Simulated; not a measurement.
**Structure relaxation of AlGa3N4**

The calculation used an electronic-structure code, DFT PBE, scalar-relativistic, plane waves, PAW. Cutoff 420 eV, Γ-centred k mesh, Gaussian smearing, no spin polarisation in the final step.

AlGa3N4 was placed on the sites of a reported Tl3VS4 cell (I-43m, No. 217), with Al in place of V, Ga in place of Tl, N in place of S, at a guessed volume.

```yaml
crystal:
  lattice:
    - [-2.89319, 2.89319, 2.89319]
    - [2.89319, -2.89319, 2.89319]
    - [2.89319, 2.89319, -2.89319]
  atoms:
    - { symbol: Al, position: [0.00000, 0.00000, 0.00000] }
    - { symbol: Ga, position: [0.00000, 0.50000, 0.50000] }
    - { symbol: Ga, position: [0.50000, 0.00000, 0.50000] }
    - { symbol: Ga, position: [0.50000, 0.50000, 0.00000] }
    - { symbol: N, position: [0.33400, 0.33400, 0.33400] }
    - { symbol: N, position: [0.66600, 0.00000, 0.00000] }
    - { symbol: N, position: [0.00000, 0.00000, 0.66600] }
    - { symbol: N, position: [0.00000, 0.66600, 0.00000] }
```

Steps on the 4×4×4 mesh (8 atoms). 6 of 6 steps are shown, and the free energy counts from the last. Trial steps that were taken back and renewals of the plane-wave basis can be among the rows.

```csv
step,ΔF (meV/atom),V (Å³/atom),P (GPa),largest force component (eV/Å)
1,439.9,12.11,2.95,3.812
2,89.9,10.44,6.50,1.838
3,15.2,9.90,8.37,0.679
4,-2.3,10.27,-1.06,0.053
5,-2.7,10.21,0.01,0.001
6,0.0,10.21,-0.37,0.001
```

A final relaxation ran on a 10×10×10 mesh. The relaxed crystal, I-43m (No. 217):

```
Al Ga N
1.0
    -2.73037    2.73037    2.73037
     2.73037   -2.73037    2.73037
     2.73037    2.73037   -2.73037
Al Ga N
1 3 4
Direct
  0.00000 0.00000 0.00000
  0.00000 0.50000 0.50000
  0.50000 0.00000 0.50000
  0.50000 0.50000 0.00000
  0.39410 0.39410 0.39410
  0.60590 0.00000 0.00000
  0.00000 0.00000 0.60590
  0.00000 0.60590 0.00000
```

For AlGa3N4, the volume per atom is 10.18 Å³, the density is 5.96 g/cm³ and the energy over the elements is 0.45 eV/atom. The gap on the 10×10×10 mesh is 0 eV (a metal).

Energies over the elements count from the elements' standard structures at the same level (N₂ as a molecule), with no empirical corrections.

The final run used a 10×10×10 mesh on its 8-atom cell and 0.10 eV smearing. For metals, differences of a few meV/atom aren't resolved.

A structure relaxed within its symmetry needn't be a true minimum.

Closed-shell ions balance this formula, so the missing gap can be the error of a semilocal functional.

Cost: 3 runs of about 0.88 core-minutes in all, on Intel Xeon 6975P-C (Granite Rapids) (shared hosts).